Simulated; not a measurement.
Band table of Te2Os

```
CELL_PARAMETERS angstrom
0.00000 3.27012 3.27012
3.27012 0.00000 3.27012
3.27012 3.27012 0.00000
ATOMIC_POSITIONS crystal
Os 0.00000 0.00000 0.00000
Te 0.25000 0.25000 0.25000
Te 0.75000 0.75000 0.75000
```

Atoms are numbered in the order listed.

The cell was built from the fluorite type and relaxed in the same program, and has space group Fm-3m; it needn't be a known or the stable phase.

Spin–orbit coupling is left out, though it moves levels of the heavy atoms by tenths of an eV or more.

Level of theory: DFT, PBE, all-electron LAPW, scalar-relativistic.

Settings: a Γ-centred 10×10×10 k mesh, Fermi–Dirac smearing of 0.08 eV, basis error target 1 meV/atom, no spin polarisation.

Path points, in fractions of the reciprocal vectors: Γ (0.000, 0.000, 0.000), X (0.500, 0.000, 0.500), U (0.625, 0.250, 0.625), K (0.375, 0.375, 0.750), L (0.500, 0.500, 0.500), W (0.500, 0.250, 0.750). Levels in eV from the Fermi level; bands 35 to 51, counted from the lowest band of the run. The gap is zero.

```
# k(1/Å) point b35 b36 b37 b38 b39 b40 b41 b42 b43 b44 b45 b46 b47 b48 b49 b50 b51
0.000 Γ -14.74 -9.54 -5.99 -5.99 -5.99 -2.24 -2.24 -0.42 -0.42 -0.42 1.93 1.93 1.93 2.57 2.57 2.57 3.25
0.069 - -14.73 -9.60 -5.98 -5.98 -5.90 -2.31 -2.23 -0.51 -0.45 -0.45 1.75 1.75 1.94 2.47 2.82 2.82 3.44
0.137 - -14.68 -9.74 -5.98 -5.98 -5.66 -2.53 -2.22 -0.74 -0.53 -0.53 1.50 1.50 1.94 2.31 3.28 3.28 3.81
0.206 - -14.60 -9.94 -5.96 -5.96 -5.30 -2.91 -2.19 -1.00 -0.68 -0.68 1.34 1.34 1.95 2.18 3.81 3.81 4.22
0.274 - -14.49 -10.18 -5.95 -5.95 -4.85 -3.41 -2.16 -1.25 -0.90 -0.90 1.30 1.30 1.96 2.09 4.37 4.37 4.58
0.343 - -14.34 -10.42 -5.92 -5.92 -4.34 -3.99 -2.12 -1.47 -1.18 -1.18 1.36 1.36 1.97 2.04 4.89 4.96 4.96
0.412 - -14.18 -10.65 -5.89 -5.89 -4.61 -3.79 -2.07 -1.68 -1.49 -1.49 1.51 1.51 1.98 2.03 5.15 5.56 5.56
0.480 - -13.98 -10.87 -5.85 -5.85 -5.23 -3.21 -2.02 -1.88 -1.80 -1.80 1.71 1.71 2.00 2.05 5.38 6.17 6.17
0.549 - -13.77 -11.06 -5.83 -5.81 -5.81 -2.62 -2.10 -2.10 -2.05 -1.97 1.95 1.95 2.01 2.10 5.60 6.64 6.80
0.618 - -13.55 -11.23 -6.40 -5.76 -5.76 -2.37 -2.37 -2.21 -2.04 -1.92 2.03 2.16 2.21 2.21 5.83 6.49 7.41
0.686 - -13.33 -11.37 -6.91 -5.70 -5.70 -2.61 -2.61 -2.35 -1.87 -1.49 2.04 2.22 2.47 2.47 6.08 6.36 8.00
0.755 - -13.12 -11.48 -7.35 -5.65 -5.65 -2.81 -2.81 -2.45 -1.83 -1.01 2.05 2.28 2.71 2.71 6.25 6.35 8.49
0.823 - -12.94 -11.56 -7.69 -5.61 -5.61 -2.96 -2.96 -2.53 -1.80 -0.62 2.06 2.33 2.92 2.92 6.17 6.64 8.74
0.892 - -12.83 -11.61 -7.91 -5.58 -5.58 -3.06 -3.06 -2.58 -1.78 -0.37 2.07 2.37 3.06 3.06 6.11 6.92 8.37
0.961 X -12.78 -11.62 -7.99 -5.57 -5.57 -3.09 -3.09 -2.60 -1.78 -0.28 2.07 2.38 3.10 3.10 6.10 7.06 8.19
0.985 - -12.78 -11.62 -7.99 -5.58 -5.57 -3.09 -3.09 -2.59 -1.77 -0.28 2.07 2.38 3.10 3.10 6.11 7.08 8.08
1.009 - -12.78 -11.63 -7.98 -5.58 -5.57 -3.10 -3.09 -2.57 -1.77 -0.27 2.05 2.38 3.07 3.08 6.16 7.12 7.87
1.033 - -12.77 -11.64 -7.97 -5.60 -5.56 -3.11 -3.08 -2.54 -1.77 -0.27 2.02 2.39 3.03 3.04 6.24 7.20 7.65
1.058 - -12.76 -11.66 -7.96 -5.62 -5.55 -3.13 -3.08 -2.49 -1.76 -0.26 1.97 2.41 2.97 3.01 6.34 7.30 7.42
1.082 - -12.75 -11.69 -7.94 -5.64 -5.53 -3.15 -3.07 -2.44 -1.75 -0.25 1.90 2.42 2.91 2.97 6.47 7.19 7.43
1.106 - -12.73 -11.71 -7.91 -5.66 -5.52 -3.18 -3.06 -2.38 -1.74 -0.24 1.82 2.44 2.83 2.93 6.62 6.98 7.58
1.131 - -12.72 -11.75 -7.89 -5.69 -5.50 -3.21 -3.05 -2.31 -1.73 -0.22 1.72 2.47 2.76 2.90 6.77 6.79 7.74
1.155 - -12.69 -11.79 -7.86 -5.71 -5.47 -3.25 -3.04 -2.25 -1.72 -0.21 1.60 2.50 2.68 2.87 6.57 6.97 7.91
1.179 - -12.67 -11.83 -7.82 -5.74 -5.45 -3.29 -3.03 -2.18 -1.70 -0.18 1.46 2.54 2.60 2.85 6.38 7.17 8.09
1.203 - -12.65 -11.88 -7.78 -5.76 -5.42 -3.34 -3.01 -2.11 -1.69 -0.16 1.31 2.52 2.58 2.83 6.20 7.38 8.04
1.228 - -12.62 -11.93 -7.73 -5.77 -5.38 -3.39 -3.00 -2.05 -1.67 -0.13 1.15 2.44 2.63 2.82 6.03 7.60 7.92
1.252 - -12.58 -11.99 -7.68 -5.79 -5.35 -3.45 -2.98 -2.00 -1.65 -0.10 0.98 2.37 2.69 2.81 5.88 7.80 7.84
1.276 - -12.55 -12.05 -7.63 -5.80 -5.31 -3.51 -2.95 -1.95 -1.62 -0.07 0.80 2.29 2.75 2.80 5.74 7.67 8.08
1.300 U -12.51 -12.12 -7.57 -5.80 -5.27 -3.57 -2.93 -1.91 -1.60 -0.03 0.62 2.23 2.79 2.81 5.62 7.53 8.20
1.342 - -12.49 -12.16 -7.53 -5.85 -5.19 -3.60 -2.92 -1.89 -1.58 -0.02 0.54 2.15 2.82 2.86 5.52 7.50 8.17
1.384 - -12.47 -12.19 -7.48 -5.98 -5.04 -3.65 -2.92 -1.89 -1.55 -0.03 0.48 2.02 2.87 2.96 5.36 7.55 8.15
1.426 - -12.45 -12.22 -7.41 -6.12 -4.87 -3.70 -2.92 -1.88 -1.51 -0.07 0.45 1.90 2.92 3.07 5.18 7.62 8.12
1.468 - -12.43 -12.26 -7.34 -6.26 -4.69 -3.77 -2.93 -1.88 -1.47 -0.11 0.44 1.79 2.96 3.19 4.99 7.68 8.01
1.510 - -12.42 -12.28 -7.27 -6.38 -4.52 -3.86 -2.94 -1.88 -1.43 -0.15 0.44 1.71 2.99 3.29 4.82 7.72 7.92
1.552 - -12.40 -12.30 -7.21 -6.47 -4.38 -3.94 -2.95 -1.88 -1.41 -0.18 0.44 1.66 3.02 3.37 4.70 7.75 7.85
1.595 - -12.39 -12.31 -7.19 -6.51 -4.31 -3.99 -2.95 -1.88 -1.40 -0.19 0.44 1.64 3.02 3.39 4.66 7.78 7.81
1.637 - -12.40 -12.30 -7.21 -6.47 -4.38 -3.94 -2.95 -1.88 -1.41 -0.18 0.44 1.66 3.02 3.37 4.70 7.75 7.85
1.679 - -12.42 -12.28 -7.27 -6.38 -4.52 -3.86 -2.94 -1.88 -1.43 -0.15 0.44 1.71 2.99 3.29 4.82 7.72 7.92
1.721 - -12.43 -12.26 -7.34 -6.26 -4.69 -3.77 -2.93 -1.88 -1.47 -0.11 0.44 1.79 2.96 3.19 4.99 7.68 8.01
1.763 - -12.45 -12.22 -7.41 -6.12 -4.87 -3.70 -2.92 -1.88 -1.51 -0.07 0.45 1.90 2.92 3.07 5.18 7.62 8.12
1.805 - -12.47 -12.19 -7.48 -5.98 -5.04 -3.65 -2.92 -1.89 -1.55 -0.03 0.48 2.02 2.87 2.96 5.36 7.55 8.15
1.847 - -12.49 -12.16 -7.53 -5.85 -5.19 -3.60 -2.92 -1.89 -1.58 -0.02 0.54 2.15 2.82 2.86 5.52 7.50 8.17
1.889 K -12.51 -12.12 -7.57 -5.80 -5.27 -3.57 -2.93 -1.91 -1.60 -0.03 0.62 2.23 2.79 2.81 5.62 7.53 8.20
1.961 - -12.39 -12.35 -7.36 -5.78 -5.13 -3.78 -2.84 -1.84 -1.52 0.06 0.08 2.06 2.75 3.02 5.36 7.10 7.94
2.034 - -12.59 -12.23 -7.12 -5.70 -4.96 -4.01 -2.73 -1.83 -1.42 -0.52 0.18 1.93 2.67 3.20 5.32 6.65 7.74
2.107 - -12.86 -12.06 -6.86 -5.55 -4.77 -4.25 -2.59 -1.88 -1.30 -1.11 0.25 1.84 2.54 3.29 5.52 6.18 7.63
2.180 - -13.13 -11.86 -6.61 -5.33 -4.55 -4.50 -2.42 -1.95 -1.69 -1.18 0.31 1.78 2.37 3.28 5.70 5.88 7.65
2.253 - -13.40 -11.63 -6.40 -5.01 -4.74 -4.32 -2.34 -2.15 -2.02 -1.04 0.35 1.76 2.16 3.24 5.22 6.20 7.90
2.325 - -13.65 -11.39 -6.23 -4.98 -4.61 -4.06 -2.85 -2.08 -1.98 -0.90 0.40 1.76 1.93 3.18 4.76 6.34 7.29
2.398 - -13.89 -11.13 -6.11 -5.20 -4.14 -3.79 -3.40 -2.10 -1.73 -0.76 0.46 1.71 1.77 3.12 4.31 6.34 6.60
2.471 - -14.11 -10.85 -6.03 -5.40 -3.94 -3.62 -3.51 -2.08 -1.46 -0.63 0.56 1.52 1.80 3.07 3.88 5.91 6.20
2.544 - -14.30 -10.56 -5.99 -5.57 -4.45 -3.23 -3.10 -1.99 -1.18 -0.51 0.69 1.37 1.83 3.02 3.50 5.23 5.88
2.616 - -14.45 -10.27 -5.97 -5.72 -4.92 -2.94 -2.68 -1.78 -0.92 -0.43 0.87 1.30 1.86 2.96 3.17 4.57 5.37
2.689 - -14.58 -10.00 -5.97 -5.83 -5.34 -2.68 -2.43 -1.39 -0.69 -0.39 1.10 1.33 1.89 2.89 2.90 3.94 4.73
2.762 - -14.67 -9.77 -5.98 -5.92 -5.68 -2.45 -2.31 -0.93 -0.54 -0.39 1.39 1.48 1.91 2.72 2.80 3.35 4.05
2.835 - -14.72 -9.60 -5.98 -5.97 -5.90 -2.30 -2.26 -0.56 -0.45 -0.41 1.72 1.74 1.93 2.61 2.68 2.85 3.49
2.908 Γ -14.74 -9.54 -5.99 -5.99 -5.99 -2.24 -2.24 -0.42 -0.42 -0.42 1.93 1.93 1.93 2.57 2.57 2.57 3.25
2.967 - -14.73 -9.58 -5.98 -5.98 -5.93 -2.26 -2.26 -0.53 -0.42 -0.42 1.74 1.88 1.88 2.66 2.66 2.70 3.42
3.026 - -14.69 -9.70 -5.95 -5.95 -5.79 -2.33 -2.33 -0.81 -0.43 -0.43 1.43 1.77 1.77 2.85 2.86 2.86 3.87
3.086 - -14.63 -9.87 -5.91 -5.91 -5.57 -2.44 -2.44 -1.21 -0.47 -0.47 1.14 1.67 1.67 2.96 3.12 3.12 4.47
3.145 - -14.55 -10.08 -5.86 -5.86 -5.29 -2.56 -2.56 -1.67 -0.54 -0.54 0.87 1.62 1.62 3.06 3.41 3.41 5.12
3.205 - -14.44 -10.31 -5.79 -5.79 -4.98 -2.69 -2.69 -2.14 -0.66 -0.66 0.64 1.62 1.62 3.17 3.72 3.72 5.78
3.264 - -14.31 -10.56 -5.71 -5.71 -4.66 -2.82 -2.82 -2.59 -0.83 -0.83 0.43 1.65 1.65 3.29 4.06 4.06 6.40
3.324 - -14.16 -10.82 -5.63 -5.63 -4.35 -3.01 -2.94 -2.94 -1.02 -1.02 0.25 1.70 1.70 3.42 4.40 4.40 6.95
3.383 - -14.00 -11.08 -5.53 -5.53 -4.09 -3.34 -3.05 -3.05 -1.22 -1.22 0.11 1.76 1.76 3.57 4.76 4.76 7.36
3.442 - -13.81 -11.34 -5.44 -5.44 -4.03 -3.45 -3.14 -3.14 -1.42 -1.42 0.00 1.83 1.83 3.76 5.13 5.13 7.53
3.502 - -13.61 -11.60 -5.35 -5.35 -4.21 -3.31 -3.21 -3.21 -1.62 -1.62 -0.08 1.88 1.88 3.99 5.49 5.49 7.37
3.561 - -13.40 -11.85 -5.27 -5.27 -4.41 -3.26 -3.26 -3.14 -1.79 -1.79 -0.13 1.93 1.93 4.26 5.83 5.83 6.99
3.621 - -13.19 -12.10 -5.21 -5.21 -4.57 -3.30 -3.30 -3.00 -1.92 -1.92 -0.15 1.96 1.96 4.58 6.12 6.12 6.52
3.680 - -12.99 -12.32 -5.17 -5.17 -4.67 -3.31 -3.31 -2.92 -2.01 -2.01 -0.16 1.98 1.98 4.92 6.06 6.32 6.32
3.740 L -12.88 -12.43 -5.16 -5.16 -4.70 -3.32 -3.32 -2.89 -2.04 -2.04 -0.16 1.99 1.99 5.15 5.79 6.39 6.39
3.788 - -12.87 -12.43 -5.19 -5.15 -4.77 -3.33 -3.28 -2.84 -2.02 -2.02 -0.15 1.98 1.99 5.04 5.79 6.41 6.51
3.837 - -12.85 -12.43 -5.29 -5.17 -4.91 -3.37 -3.19 -2.71 -1.98 -1.97 -0.09 1.97 1.98 4.80 5.76 6.45 6.78
3.885 - -12.82 -12.42 -5.43 -5.31 -4.98 -3.44 -3.09 -2.51 -1.91 -1.90 0.00 1.94 1.97 4.53 5.71 6.54 7.10
3.934 - -12.78 -12.41 -5.59 -5.57 -4.95 -3.52 -3.01 -2.28 -1.85 -1.80 0.12 1.91 1.97 4.26 5.62 6.68 7.42
3.982 - -12.73 -12.40 -5.85 -5.76 -4.89 -3.60 -2.95 -2.03 -1.79 -1.67 0.25 1.87 1.99 4.02 5.50 6.88 7.71
4.031 - -12.68 -12.38 -6.14 -5.93 -4.81 -3.68 -2.92 -1.82 -1.76 -1.48 0.36 1.83 2.07 3.81 5.35 7.12 7.95
4.079 - -12.61 -12.36 -6.41 -6.09 -4.71 -3.77 -2.90 -1.75 -1.67 -1.22 0.44 1.79 2.22 3.64 5.19 7.40 8.10
4.128 - -12.55 -12.35 -6.67 -6.23 -4.60 -3.84 -2.90 -1.77 -1.57 -0.92 0.48 1.75 2.43 3.51 5.03 7.71 8.12
4.176 - -12.48 -12.33 -6.90 -6.36 -4.49 -3.91 -2.91 -1.81 -1.49 -0.62 0.47 1.71 2.69 3.41 4.87 8.01 8.03
4.225 - -12.42 -12.32 -7.10 -6.46 -4.37 -3.97 -2.93 -1.86 -1.43 -0.33 0.45 1.66 2.94 3.37 4.73 7.87 7.93
4.273 - -12.37 -12.31 -7.26 -6.55 -4.26 -4.01 -2.97 -1.90 -1.38 -0.06 0.42 1.61 3.07 3.46 4.60 7.69 7.70
4.322 - -12.33 -12.30 -7.38 -6.61 -4.16 -4.04 -3.00 -1.94 -1.35 0.17 0.40 1.56 3.09 3.63 4.51 7.51 7.52
4.370 - -12.30 -12.29 -7.45 -6.65 -4.10 -4.06 -3.03 -1.97 -1.33 0.32 0.38 1.51 3.09 3.78 4.44 7.40 7.40
4.419 W -12.29 -12.29 -7.48 -6.66 -4.07 -4.07 -3.05 -1.98 -1.32 0.38 0.38 1.49 3.08 3.83 4.42 7.36 7.36
4.453 - -12.35 -12.23 -7.49 -6.64 -4.22 -3.93 -3.05 -1.98 -1.33 0.26 0.52 1.50 3.06 3.82 4.47 7.24 7.48
4.488 - -12.41 -12.16 -7.53 -6.59 -4.37 -3.80 -3.05 -1.99 -1.36 0.15 0.68 1.51 2.99 3.80 4.60 7.12 7.61
4.522 - -12.47 -12.10 -7.58 -6.51 -4.52 -3.68 -3.05 -2.00 -1.41 0.06 0.85 1.54 2.90 3.77 4.80 7.02 7.75
4.556 - -12.52 -12.03 -7.63 -6.42 -4.67 -3.57 -3.06 -2.02 -1.46 -0.01 1.05 1.57 2.81 3.72 5.04 6.92 7.90
4.590 - -12.57 -11.97 -7.69 -6.31 -4.82 -3.47 -3.06 -2.06 -1.53 -0.07 1.27 1.62 2.72 3.66 5.31 6.83 8.04
4.625 - -12.61 -11.90 -7.75 -6.20 -4.96 -3.39 -3.06 -2.10 -1.59 -0.12 1.50 1.67 2.64 3.60 5.61 6.74 8.19
4.659 - -12.65 -11.85 -7.80 -6.09 -5.09 -3.31 -3.07 -2.16 -1.64 -0.16 1.73 1.75 2.58 3.52 5.93 6.66 8.33
4.693 - -12.69 -11.79 -7.85 -5.98 -5.21 -3.25 -3.07 -2.24 -1.69 -0.20 1.79 2.00 2.52 3.44 6.26 6.58 8.32
4.728 - -12.71 -11.74 -7.89 -5.87 -5.32 -3.20 -3.08 -2.32 -1.72 -0.22 1.86 2.26 2.47 3.36 6.49 6.60 7.95
4.762 - -12.74 -11.70 -7.92 -5.77 -5.41 -3.16 -3.08 -2.41 -1.74 -0.24 1.92 2.44 2.51 3.28 6.41 6.96 7.63
4.796 - -12.76 -11.67 -7.95 -5.69 -5.48 -3.13 -3.09 -2.48 -1.76 -0.26 1.98 2.41 2.74 3.21 6.31 7.31 7.37
4.831 - -12.77 -11.64 -7.97 -5.63 -5.53 -3.11 -3.09 -2.54 -1.77 -0.27 2.03 2.39 2.93 3.16 6.21 7.19 7.67
4.865 - -12.78 -11.63 -7.98 -5.59 -5.56 -3.09 -3.09 -2.58 -1.77 -0.27 2.06 2.38 3.06 3.12 6.13 7.09 8.00
4.899 X -12.78 -11.62 -7.99 -5.57 -5.57 -3.09 -3.09 -2.60 -1.78 -0.28 2.07 2.38 3.10 3.10 6.10 7.06 8.19
```

Run time: the run behind this (3 atoms in its input) took 83 s on one thread (processor not recorded). Launch command: `dft run input.yaml --threads 1 --pin off --max-ram 3072MiB --backend cpu --events-out ev --progress --plain --runs-dir out`. The program was a development build.
